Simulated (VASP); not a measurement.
# MoH4 (I-43m) in VASP: reference runs

Aim: a first look at MoH4 with PBE, on the cell as given.

Everything below comes from runs of VASP 6.6.1. Logs are shortened: lines on timing, memory, paths and dates and some standing lists are left out, and cuts for length are marked.

## 1. Starting point

The structure is cubic, space group I-43m (No. 217). The conventional cell has a = 5.074 Å, b = 5.074 Å, c = 5.074 Å, α = 90.00°, β = 90.00°, γ = 90.00°. H (site symmetry 3m) has 1 Mo at 1.11 Å as nearest neighbours. Mo (site symmetry -43m) is surrounded by 4 H at 1.11 Å.

The cell was built by a generator and needn't be a form met in nature.

## 2. Single point, PBE

INCAR

```
PREC = Accurate ; ENCUT = 520
EDIFF = 1E-7 ; ISMEAR = -1
SIGMA = 0.05 ; LREAL = F
LASPH = T ; NELM = 80
ALGO = Normal ; ISIF = 2
LWAVE = F ; LCHARG = F
GGA = PE ; NBANDS = 17
```

KPOINTS

```
regular mesh
0
Gamma
  8 8 8
```

POSCAR

```
MoH4
1.0
   -2.5371941600      2.5371941600      2.5371941600
    2.5371941600     -2.5371941600      2.5371941600
    2.5371941600      2.5371941600     -2.5371941600
H Mo
4 1
Direct
    0.0000000000      0.0000000000      0.7463128600
    0.7463128600      0.0000000000      0.0000000000
    0.0000000000      0.7463128600      0.0000000000
    0.2536871400      0.2536871400      0.2536871400
    0.0000000000      0.0000000000      0.0000000000
```

Potentials or basis: VASP PAW PBE potentials, release 64 (H, Mo_sv).

Run with:

```console
$ cat potpaw_PBE.64/H/POTCAR potpaw_PBE.64/Mo_sv/POTCAR > POTCAR
$ mpirun -np 1 vasp_std > vasp.out
```

OUTCAR:

```text
PREC = Accurate
   ENCUT = 520
   EDIFF = 1E-7
   ISMEAR = -1
   LREAL = F
   LASPH = T
   NELM = 80
   ISIF = 2
   GGA = PE

 ion  position               nearest neighbor table
   1  0.000  0.000  0.746-   5 1.11
   2  0.746  0.000  0.000-   5 1.11
   3  0.000  0.746  0.000-   5 1.11
   4  0.254  0.254  0.254-   5 1.11
   5  0.000  0.000  0.000-   1 1.11   2 1.11   3 1.11   4 1.11

  LATTYP: Found a body centered cubic cell.
 ALAT       =     5.0743883200

  Lattice vectors:

 A1 = (  -2.5371941600,   2.5371941600,   2.5371941600)
 A2 = (   2.5371941600,  -2.5371941600,   2.5371941600)
 A3 = (   2.5371941600,   2.5371941600,  -2.5371941600)

Analysis of symmetry for initial positions (statically):
=====================================================================
 Subroutine PRICEL returns:
 Original cell was already a primitive cell.

 Routine SETGRP: Setting up the symmetry group for a
 body centered cubic supercell.

 Subroutine GETGRP returns: Found 24 space group operations
 (whereof 24 operations were pure point group operations)
 out of a pool of 48 trial point group operations.

The static configuration has the point symmetry T_d .

Analysis of symmetry for dynamics (positions and initial velocities):
=====================================================================
 Subroutine PRICEL returns:
 Original cell was already a primitive cell.

 Routine SETGRP: Setting up the symmetry group for a
 body centered cubic supercell.

 Subroutine GETGRP returns: Found 24 space group operations
 (whereof 24 operations were pure point group operations)
 out of a pool of 48 trial point group operations.

The dynamic configuration has the point symmetry T_d .

 Subroutine INISYM returns: Found 24 space group operations
 (whereof 24 operations are pure point group operations),
 and found     1 'primitive' translations

----------------------------------------------------------------------------------------

                                     Primitive cell

  volume of cell :      65.3313

  direct lattice vectors                    reciprocal lattice vectors
    -2.537194160  2.537194160  2.537194160     0.000000000  0.197068087  0.197068087
     2.537194160 -2.537194160  2.537194160     0.197068087  0.000000000  0.197068087
     2.537194160  2.537194160 -2.537194160     0.197068087  0.197068087  0.000000000

  length of vectors
     4.394549194  4.394549194  4.394549194     0.278696362  0.278696362  0.278696362

  position of ions in fractional coordinates (direct lattice)
     0.000000000  0.000000000  0.746312860
     0.746312860  0.000000000  0.000000000
     0.000000000  0.746312860  0.000000000
     0.253687140  0.253687140  0.253687140
     0.000000000  0.000000000  0.000000000

  ion indices of the primitive-cell ions
   primitive index   ion index
                 1           1
                 2           2
                 3           3
                 4           4
                 5           5

----------------------------------------------------------------------------------------

 KPOINTS: regular mesh

Automatic generation of k-mesh.
 Grid dimensions read from file:
 generate k-points for:    8    8    8

 Generating k-lattice:

  Cartesian coordinates                     Fractional coordinates (reciprocal lattice)
     0.000000000  0.024633511  0.024633511     0.125000000  0.000000000  0.000000000
     0.024633511  0.000000000  0.024633511     0.000000000  0.125000000  0.000000000
     0.024633511  0.024633511  0.000000000     0.000000000  0.000000000  0.125000000

  Length of vectors
     0.034837045  0.034837045  0.034837045

  Shift w.r.t. Gamma in fractional coordinates (k-lattice)
     0.000000000  0.000000000  0.000000000

 Subroutine IBZKPT returns following result:
 ===========================================

 Found     29 irreducible k-points:

 Following reciprocal coordinates:
            Coordinates               Weight
  0.000000  0.000000  0.000000      1.000000
  0.125000  0.000000  0.000000     12.000000
  0.250000  0.000000  0.000000     12.000000
  0.375000  0.000000  0.000000     12.000000
  0.500000  0.000000  0.000000      6.000000
  0.125000  0.125000  0.000000     24.000000
[... 16 lines left out ...]
 -0.250000  0.250000  0.250000      6.000000
 -0.375000  0.375000  0.250000     24.000000
 [... further k-points ...]
   k-points           NKPTS =     29   k-points in BZ     NKDIM =     29   number of bands    NBANDS=     17
   number of dos      NEDOS =    301   number of ions     NIONS =      5
   total plane-waves  NPLWV =  46656
   dimension x,y,z NGX =    36 NGY =   36 NGZ =   36
   dimension x,y,z NGXF=    72 NGYF=   72 NGZF=   72
   ions per type =               4   1
   NGX,Y,Z   is equivalent  to a cutoff of  13.62, 13.62, 13.62 a.u.
   NGXF,Y,Z  is equivalent  to a cutoff of  27.24, 27.24, 27.24 a.u.
 SYSTEM =  unknown system
   PREC   = accura    normal or accurate (medium, high low for compatibility)
   ISTART =      0    job   : 0-new  1-cont  2-samecut
   ICHARG =      2    charge: 1-file 2-atom 10-const
   ISPIN  =      1    spin polarized calculation?
   LNONCOLLINEAR =      F non collinear calculations
   LSORBIT =      F    spin-orbit coupling
   LASPH  =      T    aspherical Exc in radial PAW
   ENCUT  =  520.0 eV  38.22 Ry    6.18 a.u.   8.17  8.17  8.17*2*pi/ulx,y,z
   NELM   =     80;   NELMIN=  2; NELMDL= -5     # of ELM steps
   EDIFF  = 0.1E-06   stopping-criterion for ELM
   LREAL  =      F    real-space projection
   EDIFFG = 0.1E-05   stopping-criterion for IOM
   NSW    =      0    number of steps for IOM
   IBRION =     -1    ionic relax: 0-MD 1-quasi-New 2-CG
   NFREE  =      0    steps in history (QN), initial steepest desc. (CG)
   ISIF   =      2    stress and relaxation
   ISYM   =      2    0-nonsym 1-usesym 2-fastsym
   POTIM  = 0.5000    time-step for ionic-motion
   TEBEG  =    0.0;   TEEND  =   0.0 temperature during run
   PSTRESS=    0.0 pullay stress
   NELECT =      18.0000    total number of electrons
   NUPDOWN=      -1.0000    fix difference up-down
   EMIN   =  10.00;   EMAX   =-10.00  energy-range for DOS
   EFERMI =   0.00;   METHOD = LEGACY
   ISMEAR =    -1;   SIGMA  =   0.05  broadening in eV -4-tet -1-fermi 0-gaus
   EFERMI_NEDOS =   21; number of points for ismear=-14 and -15
   IALGO  =     38    algorithm
   IMIX   =      4    mixing-type and parameters
     AMIX     =   0.40;   BMIX     =  1.00
     AMIX_MAG =   1.60;   BMIX_MAG =  1.00
  volume/ion in A,a.u.               =      13.07        88.18
  Fermi-wavevector in a.u.,A,eV,Ry     =   1.065267  2.013063 15.439818  1.134795
  Thomas-Fermi vector in A             =   2.200813
   LORBIT       =      0    0 simple, 1 ext, 2 COOP (PROOUT), +10 PAW based schemes
   GGA     = PE    functional components
   LHFCALC =     F    Hartree Fock is set to
   AEXX    =    0.0000 exact exchange contribution
   IVDW    =     0    specifies the selected vdW correction
   LEPSILON=     F    determine dielectric tensor
   LRPA    =     F    only Hartree local field effects (RPA)
 non-spin polarized calculation
  energy-cutoff  :      520.00
  volume of cell :       65.33
 maximum number of plane-waves:      1830
 NGX is ok and might be reduce to    36
   NGX = 17   NGY = 17   NGZ = 17

 number of electron      17.9999998 magnetization

 Free energy of the ion-electron system (eV)
  ---------------------------------------------------
  ext. energy  EPLUGINS =         0.00000000
  ---------------------------------------------------
  free energy    TOTEN  =         1.61344920 eV

  energy without entropy =        1.67058805  energy(sigma->0) =        1.64201862

 E-fermi :   0.4064     XC(G=0):  -7.0800

 val. band max:        0.4057196629   @ k =   0.2500   0.1250   0.0000
 cond. band min:       0.4315862929   @ k =   0.3750   0.2500   0.0000
 fundamental gap:      0.0258666299
 Fermi energy:         0.4064116566

 k-point     1 :       0.0000    0.0000    0.0000
  band No.  band energies     occupation
      1     -59.6399      2.00000
      2     -34.6941      2.00000
      3     -34.6941      2.00000
      4     -34.6941      2.00000
      5      -4.5743      2.00000
      6      -4.4597      2.00000
[... 9 lines left out ...]
     16      10.3967      0.00000
     17      10.3967      0.00000

 k-point     2 :       0.1250    0.0000    0.0000
  band No.  band energies     occupation
      1     -59.6398      2.00000
      2     -34.6954      2.00000
      3     -34.6947      2.00000
      4     -34.6942      2.00000
      5      -4.5482      2.00000
      6      -4.4739      2.00000
[... 9 lines left out ...]
     16      10.2796      0.00000
     17      10.3731      0.00000

 k-point     3 :       0.2500    0.0000    0.0000
  band No.  band energies     occupation
      1     -59.6396      2.00000
      2     -34.6984      2.00000
      3     -34.6959      2.00000
      4     -34.6941      2.00000
      5      -4.5201      2.00000
      6      -4.5076      2.00000
[... 9 lines left out ...]
     16      10.5953      0.00000
     17      11.1511      0.00000

 k-point     4 :       0.3750    0.0000    0.0000
  band No.  band energies     occupation
      1     -59.6395      2.00000
      2     -34.7014      2.00000
      3     -34.6972      2.00000
      4     -34.6940      2.00000
      5      -4.5410      2.00000
      6      -4.5198      2.00000
[... 9 lines left out ...]
     16      11.0364      0.00000
     17      11.6124      0.00000
[... 343 lines left out ...]
      1     -59.6394      2.00000
      2     -34.6983      2.00000
      3     -34.6983      2.00000
      4     -34.6983      2.00000
      5      -4.4033      2.00000
      6      -4.4033      2.00000
[... 9 lines left out ...]
     16      12.4633      0.00000
     17      12.4876      0.00000

 k-point    23 :      -0.2500    0.2500    0.2500
  band No.  band energies     occupation
      1     -59.6395      2.00000
      2     -34.6984      2.00000
      3     -34.6978      2.00000
      4     -34.6978      2.00000
      5      -4.3616      2.00000
      6      -4.3356      2.00000
[... 9 lines left out ...]
     16      11.5320      0.00000
     17      11.9225      0.00000

 k-point    24 :      -0.3750    0.3750    0.2500
  band No.  band energies     occupation
      1     -59.6394      2.00000
      2     -34.7010      2.00000
      3     -34.6991      2.00000
      4     -34.6979      2.00000
      5      -4.3573      2.00000
      6      -4.2962      2.00000
[... 9 lines left out ...]
     16      10.6656      0.00000
     17      12.1488      0.00000

 [... further k-points ...]

------------------------ aborting loop because EDIFF is reached ----------------------------------------

  FORCE on cell =-STRESS in cart. coord.  units (eV):
  Direction    XX          YY          ZZ          XY          YZ          ZX
  --------------------------------------------------------------------------------------
  -------------------------------------------------------------------------------------
  Total       39.3901407     39.3901407     39.3901407      0.0000000     -0.0000000     -0.0000000
  in kB      965.9997491    965.9997491    965.9997491      0.0000000     -0.0000000     -0.0000000
  external PRESSURE =     965.9997491 kB  Pullay stress =       0.0000000 kB

 VOLUME and BASIS-vectors are now :
 -----------------------------------------------------------------------------
  energy-cutoff  :      520.00
  volume of cell :       65.33
      direct lattice vectors                 reciprocal lattice vectors
    -2.537194160  2.537194160  2.537194160     0.000000000  0.197068087  0.197068087
     2.537194160 -2.537194160  2.537194160     0.197068087  0.000000000  0.197068087
     2.537194160  2.537194160 -2.537194160     0.197068087  0.197068087  0.000000000

 POSITION                                       TOTAL-FORCE (eV/Angst)
 -----------------------------------------------------------------------------------
      1.89354      1.89354     -1.89354       -15.748907    -15.748907     15.748907
     -1.89354      1.89354      1.89354        15.748907    -15.748907    -15.748907
      1.89354     -1.89354      1.89354       -15.748907     15.748907    -15.748907
      0.64365      0.64365      0.64365        15.748907     15.748907     15.748907
      0.00000      0.00000      0.00000         0.000000     -0.000000     -0.000000
 -----------------------------------------------------------------------------------
    total drift:                                0.000001      0.000001      0.000001

  FREE ENERGIE OF THE ION-ELECTRON SYSTEM (eV)
  ---------------------------------------------------
  free  energy   TOTEN  =         1.6134492030 eV

  energy  without entropy=        1.6705880461  energy(sigma->0) =        1.64201862
```

It took 21 s on 1 thread of Intel Xeon Platinum 8488C (Sapphire Rapids), shared host; peak memory 0.21 GiB.

Results:

```
Free energy            : 1.6134 eV
Pressure               : 96.6 GPa
Largest force          : 27.278 eV/Å
Band gap on the k mesh : none (metal or under the smearing width)
```

Forces on the atoms (eV/Å):
```
H   -15.749 -15.749  15.749
H    15.749 -15.749 -15.749
H   -15.749  15.749 -15.749
H    15.749  15.749  15.749
Mo    0.000   0.000   0.000
```

Caveat: the pressure on the cell as given is tens of GPa; forces of over 1 eV/Å show positions far from the minimum, so gaps and moduli don't describe the material at rest.
